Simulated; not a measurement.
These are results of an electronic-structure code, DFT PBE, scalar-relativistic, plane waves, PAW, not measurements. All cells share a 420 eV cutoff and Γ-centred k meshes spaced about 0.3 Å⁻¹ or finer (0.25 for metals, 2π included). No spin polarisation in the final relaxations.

Temperature and zero-point effects are left out. All come from trial cells, and lower structures may exist.

Question: These unrelaxed guesses for La2NbO5 are each relaxed within their symmetry. Order them by the energy at which they end, lowest first.
A.

```
La Nb O
1.0
    -2.02500    2.02500    7.15000
     2.02500   -2.02500    7.15000
     2.02500    2.02500   -7.15000
La Nb O
2 1 5
Direct
  0.35500 0.35500 0.00000
  0.64500 0.64500 0.00000
  0.00000 0.00000 0.00000
  0.00000 0.50000 0.50000
  0.50000 0.00000 0.50000
  0.15500 0.15500 0.00000
  0.84500 0.84500 0.00000
  0.25000 0.75000 0.50000
```

B.

```
La Nb O
1.0
    -4.45000    4.45000    2.97500
     4.45000   -4.45000    2.97500
     4.45000    4.45000   -2.97500
La Nb O
4 2 10
Direct
  0.80000 0.40000 0.20000
  0.60000 0.80000 0.40000
  0.40000 0.20000 0.60000
  0.20000 0.60000 0.80000
  0.21000 0.21000 0.00000
  0.79000 0.79000 0.00000
  0.34000 0.04000 0.90000
  0.14000 0.44000 0.10000
  0.04000 0.14000 0.70000
  0.44000 0.34000 0.30000
  0.86000 0.56000 0.90000
  0.66000 0.96000 0.10000
  0.56000 0.66000 0.70000
  0.96000 0.86000 0.30000
  0.25000 0.75000 0.50000
  0.75000 0.25000 0.50000
```

C.

```
La Nb O
1.0
    -1.97500    1.97500    7.50000
     1.97500   -1.97500    7.50000
     1.97500    1.97500   -7.50000
La Nb O
2 1 5
Cartesian
  0.0000 0.0000 4.9200
  0.0000 0.0000 10.0800
  0.0000 0.0000 0.0000
  0.0000 0.0000 1.8750
  1.9750 0.0000 7.3500
  0.0000 1.9750 7.3500
  1.9750 0.0000 3.7500
  0.0000 1.9750 3.7500
```

Answer: B (ends in I4/m, 0 meV/atom), C (ends in I4mm, 55 meV/atom), A (ends in I-4m2, 227 meV/atom).

In I4mm, I-4m2 an odd number of electrons in the primitive cell allows no gap without spin; a larger cell or a magnetic state could open one. A magnetic state wasn't ruled out in cells without spin, among them I-4m2. Cells relaxed within their symmetry can be saddle points. Some types were kept out of the candidates beforehand, so the set may lack a known form.

Run times: 6 of the runs behind this (PBE cell relaxation; inputs of 8 to 16 atoms) needed 75 s to 13 min of wall time each (median 3.6 min), on one thread of AMD EPYC 7R43 (Zen 3). Launch command: `dft run input.yaml --threads 1 --pin off --max-ram 2560MiB --backend cpu --events-out ev --progress --plain --runs-dir out`. The hosts were shared, so the times are rough. The program was a development build.
